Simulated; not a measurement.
**Run, SrSnAu**

The input, for the program (plane waves, PAW):

```yaml
crystal:
  lattice:
    - [2.32075872, 4.02575699, 0.01030566]
    - [-2.31735125, 4.02378962, 0.00422217]
    - [0.01100836, 0.015178, 8.58118087]
  atoms:
    - { symbol: Sr, position: [0.316419, 0.353481, 0.240252] }
    - { symbol: Sr, position: [0.624311, 0.695438, 0.757855] }
    - { symbol: Au, position: [0.002522, 0.989303, 0.999091] }
    - { symbol: Au, position: [0.012543, 0.004246, 0.498704] }
    - { symbol: Sn, position: [0.350082, 0.317037, 0.75146] }
    - { symbol: Sn, position: [0.678819, 0.667423, 0.2502] }
kpoints:
  mp_grid: { grid: [5, 5, 2], shift: [0.5, 0.0, 0.0] }
magnetization:
  spin_polarized: false
scf:
  occupations: { method: fermi_dirac }
  lower_state_search: "off"
  max_iter: 200
hamiltonian:
  pseudopotentials: { kind: paw }
  xc: r2scan
basis:
  ecutwfc: 500
  fft_grid_basis: typed
output:
  forces: true
  stress: true
  eigenvalues: true
  populations: true
  elf: true
  write_potential: true
  volumetric_format: npy
  dos:
    e_range: [-12, 8]
    de: 0.05
    projected: { site_lists: { Au: [Au], Sn: [Sn], Sr: [Sr] } }
checkpoint:
  read: saved_state
```

The run starts from an earlier solution of this cell. 

Excerpt of what it printed:

```
SCF iter   1: F=-45510.7255 eV  Δρ=1.06e-3  dr2=3.55e-4  dr2_τ=8.55e-4
SCF iter   2: F=-45510.7260 eV  Δρ=5.74e-4  dr2=1.32e-4  dr2_τ=9.20e-5
SCF iter   3: F=-45510.7260 eV  Δρ=6.36e-5  dr2=8.92e-6  dr2_τ=1.18e-6
SCF iter   4: F=-45510.7260 eV  Δρ=3.20e-5  dr2=1.28e-6  dr2_τ=2.00e-7
SCF iter   5: F=-45510.7260 eV  Δρ=8.77e-6  dr2=1.56e-7  dr2_τ=3.35e-8
SCF iter   6: F=-45510.7260 eV  Δρ=2.94e-6  dr2=2.03e-8  dr2_τ=1.20e-9
Free energy (F): -45510.7260 eV
Harris-Foulkes:  -45510.7260 eV  (|F-HF|=9.19e-9)
Internal energy: -45510.5616 eV  (E = F + TS)
E sigma→0 (E₀):  -45510.6438 eV
Entropy (-TS):   -0.1644 eV (-27.400 meV/atom)
Fermi energy:    11.0417 eV
--- Forces (eV/Å), atoms counted from 1 ---
  atom   1  Sr     1.7165     0.7089    -0.1772
  atom   2  Sr     3.0672    -0.0839     0.0891
  atom   3  Au    -0.0825     0.0273     0.0158
  atom   4  Au    -0.0047    -0.0164    -0.0406
  atom   5  Sn    -2.9613     0.1274    -0.2309
  atom   6  Sn    -1.7353    -0.7633     0.3439
--- Stress (GPa, compression-positive) ---
       22.3207      -2.7329       0.0641
       -2.7329      21.8604      -0.1040
        0.0641      -0.1040     -10.4387
  P = ⅓ Tr σ = 11.2475 GPa (112.475 kbar)
--- Löwdin populations: 6 sites ---
  site symbol       q [e]
     0     Sr      8.3219
     1     Sr      8.3111
     2     Au     19.0514
     3     Au     19.0172
     4     Sn     15.1686
     5     Sn     15.1756
  spilling = 0.0111 (of n_electrons = 86.0000)
```

Origin: a known structure type with other elements, at an estimated volume, so it need not be a known compound. Caveats: the k mesh is coarse if the cell is a metal; atoms or cell far from equilibrium.

Run time: the run behind this (6 atoms in its input) took 41 s (wall time) on one thread (processor not recorded). The program was a development build.
